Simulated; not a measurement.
# TiP (P1): convergence with k mesh

Aim: find how far k mesh must go before the results for TiP settle, at PBEsol+U. This setting moves, with any that are tied to it; all else stays.

All numbers are computed with an electronic-structure code; they aren't measurements. Logs are shortened: lines on timing, memory, paths and dates and some standing lists are left out, and cuts for length are marked.

### 1 The cell of the first run

The typed cell holds 2 atoms: a = 2.891 Å, b = 2.891 Å, c = 4.693 Å, α = 108.30°, β = 108.30°, γ = 83.70°.

The cell was built by a generator and needn't be a form met in nature.

The cell isn't the ideal one: atoms moved at random, drawn with an rms of 0.05 Å.

### 2 With k mesh 3 × 3 × 2

File input.yaml:

```yaml
crystal:
  lattice:
    - [2.15384681, -1.92905114, 0.0]
    - [2.15384681, 1.92905114, 0.0]
    - [-1.97811499, 0.0, 4.25610981]
  atoms:
    - { symbol: Ti, position: [0.002557, 0.013359, 0.001883] }
    - { symbol: P, position: [-0.015391, -0.00799, 0.483216] }
hamiltonian:
  xc: pbesol
  pseudopotentials: { kind: paw }
  hubbard: { sites: [{ species: Ti, l: d, u_eff: 6.0 }] }
kpoints:
  mp_grid: { grid: [3, 3, 2] }
scf:
  occupations: { method: fermi_dirac, width: 0.1 }
output:
  forces: true
  stress: true
  eigenvalues: true
```

Potentials or basis: built-in PAW.

On the command line:

```console
dft run input.yaml --threads 2 --pin off --max-ram 5632MiB --backend cpu --events-out ev --progress --plain --runs-dir out
```

Run time: 5 s. Hardware: 2 threads of Arm Neoverse V1, shared host; peak memory 0.23 GiB.

What came out:

- Free energy: -3209.2994 eV
- Pressure: 3.2 GPa
- Largest force: 0.981 eV/Å
- Band gap on the k mesh: none (metal or under the smearing width)

### 3 With k mesh 4 × 4 × 3

Changes to input.yaml since step 2:

```diff
@@ -13,3 +13,3 @@
 kpoints:
-  mp_grid: { grid: [3, 3, 2] }
+  mp_grid: { grid: [4, 4, 3] }
 scf:
```

Potentials or basis: built-in PAW.

On the command line:

```console
dft run input.yaml --threads 2 --pin off --max-ram 5632MiB --backend cpu --events-out ev --progress --plain --runs-dir out
```

It took 2 s on 2 threads of Arm Neoverse V1, shared host; peak memory 0.26 GiB.

Results:

| Property | Result |
| --- | --- |
| Free energy | -3209.0298 eV |
| Pressure | 6.2 GPa |
| Largest force | 0.870 eV/Å |
| Band gap on the k mesh | none (metal or under the smearing width) |

### 4 With k mesh 5 × 5 × 3

Changes to input.yaml since step 3:

```diff
@@ -13,3 +13,3 @@
 kpoints:
-  mp_grid: { grid: [4, 4, 3] }
+  mp_grid: { grid: [5, 5, 3] }
 scf:
```

On the command line:

```console
dft run input.yaml --threads 2 --pin off --max-ram 5632MiB --backend cpu --events-out ev --progress --plain --runs-dir out
```

It took 2.4 s on 2 threads of Arm Neoverse V1, shared host; peak memory 0.27 GiB.

Results:

| Quantity | Value |
| --- | --- |
| Free energy | -3208.8839 eV |
| Pressure | 5.6 GPa |
| Largest force | 0.862 eV/Å |
| Band gap on the k mesh | none (metal or under the smearing width) |

### 5 With k mesh 6 × 6 × 4

Changes to input.yaml since step 4:

```diff
@@ -13,3 +13,3 @@
 kpoints:
-  mp_grid: { grid: [5, 5, 3] }
+  mp_grid: { grid: [6, 6, 4] }
 scf:
```

On the command line:

```console
dft run input.yaml --threads 2 --pin off --max-ram 5632MiB --backend cpu --events-out ev --progress --plain --runs-dir out
```

Run time: 4.7 s. Hardware: 2 threads of Arm Neoverse V1, shared host; peak memory 0.29 GiB.

What came out:

| Item | Value |
| --- | --- |
| Free energy | -3208.8495 eV |
| Pressure | 6.1 GPa |
| Largest force | 0.872 eV/Å |
| Band gap on the k mesh | none (metal or under the smearing width) |

### 6 With k mesh 7 × 7 × 5

Changes to input.yaml since step 5:

```diff
@@ -13,3 +13,3 @@
 kpoints:
-  mp_grid: { grid: [6, 6, 4] }
+  mp_grid: { grid: [7, 7, 5] }
 scf:
```

Potentials or basis: built-in PAW.

On the command line:

```console
dft run input.yaml --threads 2 --pin off --max-ram 5632MiB --backend cpu --events-out ev --progress --plain --runs-dir out
```

Wall time 7.3 s (2 threads of Arm Neoverse V1, shared host); peak memory 0.35 GiB.

Results (log left out):

| Property | Result |
| --- | --- |
| Free energy | -3208.8761 eV |
| Pressure | 6.2 GPa |
| Largest force | 0.882 eV/Å |
| Band gap on the k mesh | none (metal or under the smearing width) |

### 7 With k mesh 9 × 9 × 6

Changes to input.yaml since step 6:

```diff
@@ -13,3 +13,3 @@
 kpoints:
-  mp_grid: { grid: [7, 7, 5] }
+  mp_grid: { grid: [9, 9, 6] }
 scf:
```

On the command line:

```console
dft run input.yaml --threads 2 --pin off --max-ram 5632MiB --backend cpu --events-out ev --progress --plain --runs-dir out
```

Wall time 13 s (2 threads of Arm Neoverse V1, shared host); peak memory 0.43 GiB.

The run converged. Its results:

```
Free energy            : -3208.9011 eV
Pressure               : 6.5 GPa
Largest force          : 0.880 eV/Å
Band gap on the k mesh : none (metal or under the smearing width)
```

### 8 With k mesh 11 × 11 × 7

Changes to input.yaml since step 7:

```diff
@@ -13,3 +13,3 @@
 kpoints:
-  mp_grid: { grid: [9, 9, 6] }
+  mp_grid: { grid: [11, 11, 7] }
 scf:
```

On the command line:

```console
dft run input.yaml --threads 2 --pin off --max-ram 5632MiB --backend cpu --events-out ev --progress --plain --runs-dir out
```

Run time: 23 s. Hardware: 2 threads of Arm Neoverse V1, shared host; peak memory 0.54 GiB.

The run converged. Its results:

- Free energy: -3208.8992 eV
- Pressure: 6.2 GPa
- Largest force: 0.878 eV/Å
- Band gap on the k mesh: none (metal or under the smearing width)

### 9 With k mesh 13 × 13 × 9

Changes to input.yaml since step 8:

```diff
@@ -13,3 +13,3 @@
 kpoints:
-  mp_grid: { grid: [11, 11, 7] }
+  mp_grid: { grid: [13, 13, 9] }
 scf:
```

Potentials or basis: built-in PAW.

On the command line:

```console
dft run input.yaml --threads 2 --pin off --max-ram 5632MiB --backend cpu --events-out ev --progress --plain --runs-dir out
```

It took 39 s on 2 threads of Arm Neoverse V1, shared host; peak memory 0.75 GiB.

The run converged. Its results:

```yaml
Free_energy: -3208.9011 eV
Pressure: 6.3 GPa
Largest_force: 0.884 eV/Å
Band_gap_on_the_k_mesh: none (metal or under the smearing width)
```

### 10 With k mesh 16 × 16 × 10

Changes to input.yaml since step 9:

```diff
@@ -13,3 +13,3 @@
 kpoints:
-  mp_grid: { grid: [13, 13, 9] }
+  mp_grid: { grid: [16, 16, 10] }
 scf:
```

Potentials or basis: built-in PAW.

On the command line:

```console
dft run input.yaml --threads 2 --pin off --max-ram 5632MiB --backend cpu --events-out ev --progress --plain --runs-dir out
```

Log:

```text
Warning: RAYON_NUM_THREADS=2 ignored (pool sized by the plan → 2); use --threads N
Ti: projections on atomic orbitals take those of the free atom [Ne] 3s2 3p6 3d2 4s2, of charge +0.00 (hamiltonian.pseudopotentials.projection_atoms); the dataset's partial waves leave at most 4.1e-7 of an orbital's norm unspanned inside its sphere
P: projections on atomic orbitals take those of the free atom [Ne] 3s2 3p3, of charge +0.00 (hamiltonian.pseudopotentials.projection_atoms); the dataset's partial waves leave at most 1.0e-7 of an orbital's norm unspanned inside its sphere
Engine: dft, aarch64-unknown-linux-gnu
Pseudopotentials: kind: paw
Pseudopotential: Ti, paw, valence charge 12, recommended cutoff 420 eV (normal), Ti.paw
Pseudopotential: P, paw, valence charge 5, recommended cutoff 420 eV (normal), P.paw
Functional definition: PBEsol
  exchange = pbesol_x
  correlation = pbesol_c
Crystal: 2 atoms, lattice volume = 35.367 Å³
Basis set: ecut = 420 eV, 687 PW (Γ), exchange–correlation on 40×40×64 points (8 copies of the dense FFT grid, shifted against one another)
Bands: 13, of which v1, the nominal top of the filled ones, is band 9 counted from 1 (8 counted from 0)
Symmetry: 1 space group operations
Space group: P1 (ITA 1), of the structure as read, at distance tolerance 3.3e-5 Å
k-points: 1284 of 2560 (time reversal used)
Non-local potential: Ti, projectors of the file, l = 0: 3, l = 1: 2, l = 2: 3, l = 3: 1
Non-local potential: P, projectors of the file, l = 0: 2, l = 1: 2, l = 2: 2
PAW form: soft (Blöchl's): semilocal exchange-correlation on the pseudo side does not see the compensation charge
PAW frozen core: Ti, regenerated for the run's functional, and the local potential with it (the file was generated under x = pbe(κ = 0.804, μ = 0.2195149727645171), c = pbe(β = 0.06672455060314922))
PAW frozen core: P, regenerated for the run's functional, and the local potential with it (the file was generated under x = pbe(κ = 0.804, μ = 0.2195149727645171), c = pbe(β = 0.06672455060314922))
PAW one-centre angular grid: Ti, 590 points (default); XC on 64 Gauss nodes
PAW one-centre angular grid: P, 110 points (default); XC on 64 Gauss nodes
Initial density: superposition of atomic densities (chi_scale 0.1, normalization cell, long waves of neutral atoms under a Hubbard term (reshape's long-wave potential 0.00 eV rms, cloud 2.67 Å wide))
Initial wavefunctions: pseudopotential atomic-orbital guess
Functional: x = pbesol(κ = 0.804, μ = 0.12345679012345678), c = pbesol(β = 0.046)
SCF iter   1: F=—  HF=-3208.261151 eV  |F-HF|=—  |Δ(HF+E_count)|=         —  Δρ=5.44e-2  dr2=9.23e-1  ethr=3.10e-3  ⟨swp⟩=5.4  Hψ=97516  notcnv=0
preconditioner: auto → Kerker (q_TF=auto, 2.415 Å⁻¹)  [metal: Δε(μ)=0.001 eV  Ē_g=6.627 eV  σ=0.100 eV  W_gap=0.00  n_scr=10 (ndim 8)  ℏωp=18.7 eV  f_vac=0.000  D(μ)=2.40/eV (n_scr^D=28)]
SCF iter   2: F=—  HF=-3208.461010 eV  |F-HF|=—  |Δ(HF+E_count)|=   2.00e-1  Δρ=3.67e-2  dr2=6.26e-1  ethr=3.10e-3  ⟨swp⟩=2.5  Hψ=36589  notcnv=0
SCF iter   3: F=—  HF=-3208.679020 eV  |F-HF|=—  |Δ(HF+E_count)|=   2.18e-1  Δρ=2.09e-2  dr2=1.98e-1  ethr=3.10e-3  ⟨swp⟩=2.8  Hψ=27732  notcnv=0
SCF iter   4: F=—  HF=-3208.831375 eV  |F-HF|=—  |Δ(HF+E_count)|=   1.52e-1  Δρ=8.52e-3  dr2=1.76e-2  ethr=1.16e-3  ⟨swp⟩=2.4  Hψ=34118  notcnv=0  defer=1
SCF iter   5: F=—  HF=-3208.871213 eV  |F-HF|=—  |Δ(HF+E_count)|=   3.98e-2  Δρ=4.50e-3  dr2=4.15e-3  ethr=1.03e-4  ⟨swp⟩=2.9  Hψ=33095  notcnv=0
SCF iter   6: F=—  HF=-3208.889222 eV  |F-HF|=—  |Δ(HF+E_count)|=   1.80e-2  Δρ=4.01e-3  dr2=5.04e-3  ethr=2.44e-5  ⟨swp⟩=2.8  Hψ=30048  notcnv=0
SCF iter   7: F=—  HF=-3208.893333 eV  |F-HF|=—  |Δ(HF+E_count)|=   4.11e-3  Δρ=1.99e-3  dr2=1.11e-3  ethr=2.44e-5  ⟨swp⟩=2.0  Hψ=35624  notcnv=0
SCF iter   8: F=—  HF=-3208.895806 eV  |F-HF|=—  |Δ(HF+E_count)|=   2.47e-3  Δρ=8.44e-4  dr2=1.44e-4  ethr=6.55e-6  ⟨swp⟩=2.0  Hψ=28287  notcnv=0
SCF iter   9: F=—  HF=-3208.896123 eV  |F-HF|=—  |Δ(HF+E_count)|=   3.17e-4  Δρ=4.42e-4  dr2=4.77e-5  ethr=8.50e-7  ⟨swp⟩=2.0  Hψ=29475  notcnv=0
SCF iter  10: F=—  HF=-3208.896207 eV  |F-HF|=—  |Δ(HF+E_count)|=   8.47e-5  Δρ=2.40e-4  dr2=8.85e-6  ethr=2.81e-7  ⟨swp⟩=2.3  Hψ=28259  notcnv=0
SCF iter  11: F=—  HF=-3208.896265 eV  |F-HF|=—  |Δ(HF+E_count)|=   5.72e-5  Δρ=1.59e-4  dr2=5.25e-6  ethr=5.21e-8  ⟨swp⟩=2.0  Hψ=28769  notcnv=0
SCF iter  12: F=—  HF=-3208.896293 eV  |F-HF|=—  |Δ(HF+E_count)|=   2.81e-5  Δρ=1.06e-4  dr2=1.62e-6  ethr=3.09e-8  ⟨swp⟩=2.1  Hψ=28908  notcnv=0
SCF iter  13: F=—  HF=-3208.896304 eV  |F-HF|=—  |Δ(HF+E_count)|=   1.12e-5  Δρ=5.09e-5  dr2=6.27e-7  ethr=9.52e-9  ⟨swp⟩=2.0  Hψ=29408  notcnv=0
SCF iter  14: F=-3208.896306 eV  HF=-3208.896306 eV  |F-HF|=3.38e-8  |Δ(HF+E_count)|=   1.75e-6  Δρ=1.45e-5  dr2=4.23e-8  ethr=5.88e-10  ⟨swp⟩=4.8  Hψ=87943  notcnv=0
SCF 1 converged in 14 iterations: F = -3208.896306 eV  dr2 = 4.23e-8
SCF converged after 14 iterations
Free energy (F): -3208.896306 eV
Harris-Foulkes:  -3208.896306 eV  (|F-HF|=3.38e-8)
Internal energy: -3208.850376 eV  (E = F + TS)
E sigma→0 (E₀):  -3208.873341 eV
Entropy (-TS):   -0.045930 eV (-22.965 meV/atom)
Fermi energy:    11.406475 eV
--- Per-component energies (eV) ---
  E_band       = -169.433662
  E_kinetic    = 343.211574
  E_local      = -1088.052105  (includes V_loc(G=0)·N_el)
  E_nonlocal   = 44.416789
  E_hartree    = 445.738415
  E_xc         = -157.690375
  E_vxc        = -182.169065  (∫ρ·V_xc dr)
  E_hubbard    = 4.118335  (on-site DFT+U / exact-exchange correction)
  E_vhub       = -0.042587  (the Hubbard potential's part of the band-sum identity)
  E_paw        = -1576.920030  (= ΣΔE_a)
  E_vpaw       = -178.277889  (= ΣTr[D̂ρ^β])
  E_aug_tail   = 0.000118  (compensation charges beyond the density's cutoff)
  E_ewald      = -1223.858578
  E_core_change = 0.185480  (= ΣΔE_core)
  E_smearing   = -0.045930  (= −TS)
  E_closure    = 0.000000  (closes the sum)
  Σ components = -3208.896306   (vs F -3208.896306, Δ=0.00e0)
--- Forces (eV/Å), atoms counted from 1 ---
  atom   1  Ti     0.44642033    -0.00182994    -0.75645929
  atom   2  P     -0.44635998     0.00183193     0.75643730
  max |Σ_I F_I| component: 6.04e-5 eV/Å
--- Stress (GPa, compression-positive) ---
       10.269648       0.021727     -15.418056
        0.021733      -1.490423       0.000529
      -15.418040       0.000525      10.127370
  P = ⅓ Tr σ = 6.3022 GPa (63.022 kbar)
--- Band table (eV; the first three rows and the last of 1284) ---
  k-point 0: bands = ["-46.3117", "-23.0621", "-22.3881", "-22.2259", "-1.8347", "7.5032", "8.3989", "8.6761", "13.3391", "13.4403", "13.9692", "14.0234", "14.6935"]
  k-point 1: bands = ["-46.3116", "-23.0630", "-22.3881", "-22.2263", "-1.7766", "6.9540", "8.6482", "8.7304", "13.4137", "13.5068", "13.9890", "14.0314", "15.0996"]
  k-point 2: bands = ["-46.3114", "-23.0655", "-22.3882", "-22.2273", "-1.6156", "6.0743", "8.5795", "9.0247", "13.6036", "13.7781", "14.0617", "14.1747", "15.8743"]
  k-point 1283: bands = ["-46.2224", "-23.0738", "-22.6723", "-22.5099", "3.3446", "6.1051", "7.5638", "8.0949", "12.2687", "13.0501", "13.1213", "14.6737", "15.1182"]
Occupation matrices written to <dir>
```

occupation_matrices:

```text
# The occupation matrices of the corrected shells as a run of the program 0.0.0 ended. An entry of
# hamiltonian.hubbard.sites starts from them by `starting_ns: <path of this file>`, where that key's refused
# combinations let it.
# Free energy -3208.896306 eV.
# projection_atom_Ti: [Ne] 3s2 3p6 3d2 4s2
# projection_atom_P: [Ne] 3s2 3p3
format: dft-occupation-matrices/1
state: converged
spin: unpolarized
projectors: all-electron-ortho-atomic
projection_frame: null
lattice: # Å
  - [2.15384681, -1.92905114, 0.0]
  - [2.15384681, 1.92905114, 0.0]
  - [-1.97811499, 0.0, 4.25610981]
atoms: # fractions of the lattice vectors
  - {symbol: Ti, position: [0.002557, 0.013359, 0.001883]}
  - {symbol: P, position: [-0.015391, -0.00799, 0.483216]}
sites: # a site counts the atoms from 0
  - {site: 0, l: d, shell: 3, starting_ns: [{spin: up, occupation_matrix: site0_d}]} # 2.760 electrons, filled orbitals 0
occupation_matrices: # on the real harmonics m = 0, +1, -1, ... of the Cartesian axes; of spinors up first
  site0_d:
    matrix:
      - [0.3919213520567403, 0.1344112263627128, 0.00041822938968849057, -0.003156744564202652, 0.0003691192890080049]
      - [0.1344112263627128, 0.1589562344498823, 0.00011638084445629757, 0.02897720629202522, -0.00037443564839676597]
      - [0.00041822938968849057, 0.00011638084445629757, 0.1296101796688099, -0.00030736666593132603, 0.13539138681913196]
      - [-0.0031567445642026524, 0.02897720629202522, -0.00030736666593132603, 0.05074034417317827, -0.0009851839450983092]
      - [0.0003691192890080049, -0.00037443564839676597, 0.13539138681913196, -0.0009851839450983092, 0.648658844343645]
```

Run time: 68 s. Hardware: 2 threads of Arm Neoverse V1, shared host; peak memory 1.1 GiB.

Results:

```yaml
Free_energy: -3208.8963 eV
Pressure: 6.3 GPa
Largest_force: 0.878 eV/Å
Band_gap_on_the_k_mesh: none (metal or under the smearing width)
```

### 11 The series at a glance

```
      k mesh  energy less the tightest run, at zero smearing (meV/atom)  pressure (GPa)  largest force (eV/Å)  SCF cycles  CPU time (s)  peak memory (GiB)
   3 × 3 × 2                                                    -207.19            3.21                 0.981          42           9.5               0.23
   4 × 4 × 3                                                     -72.44            6.16                 0.870          13           3.8               0.26
   5 × 5 × 3                                                       3.71            5.56                 0.862          12           4.6               0.27
   6 × 6 × 4                                                      23.27            6.08                 0.872          16           9.2               0.29
   7 × 7 × 5                                                       9.71            6.18                 0.882          14            14               0.35
   9 × 9 × 6                                                      -2.55            6.46                 0.880          15            26               0.43
 11 × 11 × 7                                                      -1.07            6.21                 0.878          15            45               0.54
 13 × 13 × 9                                                      -3.38            6.28                 0.884          14            78               0.75
16 × 16 × 10                                                       0.00            6.30                 0.878          14           140                1.1
```

Against the tightest run, the pressure stays within 0.1 GPa from 11 × 11 × 7 on. Not settled before the last step: the energy (to 1 meV/atom), the largest force (to 0.005 eV/Å). Meshes of other sizes hit other points, so gaps and Fermi surfaces needn't settle smoothly. The tightest run that finished is the yardstick and may itself not be fully converged.

Caveats: U without spin polarisation on a metal has little footing; the PAW data sets come from PBE, with cores solved anew for the run's functional, which leaves a small shift of forces and pressure; the U is typed as a test and isn't derived for this compound.
